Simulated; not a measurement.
## TiSi2As4 (MoSi2N4-type monolayer): the band gap by level of theory

All numbers come from a PAW code. No magnetic order and no zero-point or thermal motion; the cell was built from a prototype and may be hypothetical.

The cell is TiSi2As4 as a MoSi2N4-type monolayer; cell and atoms were relaxed with r2SCAN. The sheet's in-plane cell has a = 3.688 Å, b = 3.688 Å (γ = 120.0°), and its outermost atoms lie 9.63 Å apart along the normal. Around Ti lie 6 As at 2.57 Å; around As lie 1 Si at 2.31 Å and 3 Ti at 2.57 Å; around Si lie 4 As at 2.31–2.38 Å; around As lie 3 Si at 2.38 Å.

```xyz
7
Lattice="3.6878 0.0000 0.0000 -1.8439 3.1938 0.0000 0.0000 0.0000 42.6767" Properties=species:S:1:pos:R:3 pbc="T T F"
Ti    0.0000    0.0000   13.0000
As    0.0000    2.1292   14.4471
As    1.8439    1.0646   11.5529
Si    0.0000    2.1292   16.7604
Si    1.8439    1.0646    9.2396
As    1.8439    1.0646   17.8157
As    0.0000    2.1292    8.1843
```
Two periodic directions, a and b.

Relaxed lattice by functional, symmetry kept:
```json
{"functional": "PBE", "k mesh": "12×12×1", "a (Å)": "3.700", "thickness (Å)": "9.76"}
{"functional": "r2SCAN", "k mesh": "12×12×1", "a (Å)": "3.688", "thickness (Å)": "9.63"}
```

Gaps on the r2SCAN cell, each the least over its mesh and the special points:
```
  level   k mesh             gap (eV)  kind  edges  least direct gap (eV)
    PBE  12×12×1  none (overlap 0.82)     –      –                      –
PBE+SOC  12×12×1  none (overlap 0.82)     –      –                      –
 r2SCAN  12×12×1  none (overlap 0.77)     –      –                      –
```
All runs use a smearing of 0.02 eV.
Wave cutoffs: 420 eV, 500 eV (r2SCAN).

r2SCAN gives no gap: the lowest nominally empty band dips 0.77 eV below the top of the last filled one (its bottom at M, the top at Γ), so the cell is a metal or semimetal at this level. With PBE+SOC the bands overlap by 0.82 eV (counted from 1, band 80 peaks at Γ and band 81 bottoms out at M): no gap.

No level opens a gap, but no hybrid is among them, and semilocal functionals can close a real gap.

Only the levels marked +SOC include spin-orbit coupling.

For some runs the program warns that the potential is rough where the density is thin, which bears on empty states near the vacuum.

Timing: 5 timed runs behind this (inputs of 7 atoms) took 11 to 89 s of wall time each (median 40 s), on 4 threads of Arm Neoverse V2. Among them: PBE band structure, 11 s; r2SCAN single point, 18 s; PBE relaxation, 40 s; r2SCAN relaxation, 62 s. Launch command: `dft run input.yaml --threads 4 --pin off --max-ram 5529MiB --backend cpu --events-out ev --progress --plain --runs-dir out`. This isn't a like-for-like benchmark. The hosts were shared with other jobs. The program was a development build.
